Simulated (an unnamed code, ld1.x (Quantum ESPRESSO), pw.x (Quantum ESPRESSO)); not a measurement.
# gallium (Ga): does the PAW potential hold in the solid?

gallium (Ga), PAW, made with ld1.x (Quantum ESPRESSO) 7.5 (PBE, scalar-relativistic). Core [Ar] 3d10, reference 4s2 4p1. Waves: 4s (bound): rcut 1.60, rcutus 1.70 bohr; 4s channel at 4.7 Ry: rcut 1.60, rcutus 1.70 bohr; 4p (bound): rcut 1.40, rcutus 1.75 bohr; 4p channel at 0.35 Ry: rcut 1.40, rcutus 1.75 bohr; 4d channel at 0.4 Ry: rcut 1.35, rcutus 1.80 bohr. Local part: all-electron potential smoothed inside 1.60 bohr (lloc = -2). Core correction: a·sin(br)/r model core inside 1.65 bohr. Augmentation charge: PSQ, inside the norm-conserving radii.

Atomic tests: cutoffs needed: 10 Ry and 15 Ry (the cutoffs (Ry, on a coarse ladder) from which the occupation-weighted sum of valence levels, in a spherical-Bessel basis at the reference potential, stays within 10 and 1 mRy of its value at 400 Ry); ghost test: no extra level below or beside the all-electron valence levels (s, p, d, f tested) (spherical-Bessel basis up to 400 Ry, 20 bohr box); largest excitation error: -203 meV (all-electron minus pseudo) for 4s1 4p0, out of 7 test configurations.

Crystal test: diamond Ga in pw.x 7.5, no spin, 8³ k-points, Fermi–Dirac smearing 0.01 Ry, cutoffs 40/340 Ry. The reference is all-electron LAPW (unnamed code) with the same functional, mesh and smearing; V0 and B0 come from Birch–Murnaghan fits to the pressures at five volumes. Errors are pseudo minus all-electron; Δ is the rms difference of the E(V) curves that follow from these fits, minima aligned, over ±6 % about the mean V0. Mesh and smearing are coarse, so the numbers serve the comparison and aren't converged zero-temperature values; the lattice is a test structure that the element need not adopt.

| V (Å³/atom) | P all-electron (GPa) | P pseudo (GPa) |
| --- | --- | --- |
| 24.145 | 2.17 | 1.20 |
| 24.781 | 1.03 | 0.14 |
| 25.416 | 0.05 | -0.78 |
| 26.051 | -0.80 | -1.57 |
| 26.687 | -1.53 | -2.25 |

All-electron: a0 = 5.883 Å (V0 = 25.45 Å³/atom), B0 = 36.2 GPa.

Pseudopotential: mean pressure error (GPa): -0.84; a0 (Å): 5.838; a0 error (%): -0.77; B0 error (%): +4.3; Δ (meV/atom): 4.7. This is a poor potential for the solid. The logarithmic derivative shows an extra or strongly shifted pseudo pole above the reference energy (d near 1.42 Ry).

Question: At the middle volume, how do free energy and pressure move when the wave cutoff is lowered (ecutrho held at 340 Ry)?

Answer:

```json
{"cutoff (Ry)": "18", "shift of F (meV/atom)": "+11.6", "shift of P (GPa)": "-0.08"}
{"cutoff (Ry)": "24", "shift of F (meV/atom)": "+3.4", "shift of P (GPa)": "-0.07"}
{"cutoff (Ry)": "32", "shift of F (meV/atom)": "+0.4", "shift of P (GPa)": "-0.01"}
```

The run at the middle volume (29 k-points, 8 iterations) took about 23 s on one core of a shared host (Neoverse-N1, 64 threads, 124 GiB, load 58).
